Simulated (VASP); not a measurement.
Runs of VASP 6.6.1 on SnS. The structure is cubic, space group Pm-3m (No. 221). Conventional cell: a = 3.663 Å, b = 3.663 Å, c = 3.663 Å, α = 90.00°, β = 90.00°, γ = 90.00°. Sn (site symmetry m-3m) is surrounded by 8 S at 3.17 Å. S (site symmetry m-3m) has 8 Sn at 3.17 Å as nearest neighbours. The cell was built by a generator and needn't be a form met in nature.

| level | gap on the mesh (eV) | pressure (GPa) | relaxed volume (Å³/atom) |
| --- | --- | --- | --- |
| revPBE+D3 | none | 0.0 | 22.33 |
| RPBE+D3(BJ) | none | 0.0 | 16.78 |
| RPBE+D4 | none | 0.0 | (a) |
| PBEsol+D4 | none | 0.0 | (b) |
| revPBE+D3(BJ) | none | 0.0 | 21.15 |
| PBEsol+rVV10 | none | 0.0 | 21.09 |
| revPBE+D4 | none | 0.0 | 24.96 |
| RPBE+D3 | none | 0.0 | 22.76 |

Alike in all rows: task relaxation of cell and atoms; potentials or basis VASP PAW PBE potentials, release 64 (Sn_d, S); no spin polarisation; cell relaxed; k mesh 7 × 7 × 7; cutoff (eV) 600; smearing fermi-dirac 0.05 eV.

Problem. Estimate the missing entries.

Solution. (a) 26.71; (b) 20.64.

Caveats: the PAW data sets were made with another functional, which shifts forces and pressure a little; pairwise dispersion overbinds metals, which lowers pressure and volume; the volume moved by over 15 % at a fixed basis, so the end points are rough (some runs).

A k mesh can miss the band edges, and the runs leave out spin-orbit coupling on Sn.

A gap of «none» marks a metal or a gap under the smearing width.

Cost: 8 timed runs behind this (inputs of 2 atoms) took 26 s to 7.2 min of wall time each (median 71 s), on one MPI rank of Intel Xeon Platinum 8259CL (Skylake/Cascade Lake). Of these: revPBE+D3 cell relaxation, 26 s; RPBE+D3 cell relaxation, 28 s; revPBE+D3(BJ) cell relaxation, 43 s; revPBE+D4 cell relaxation, 74 s; RPBE+D3(BJ) cell relaxation, 93 s; RPBE+D4 cell relaxation, 2.6 min. Each time covers all that its run computed. The hosts were shared, so the times are rough.
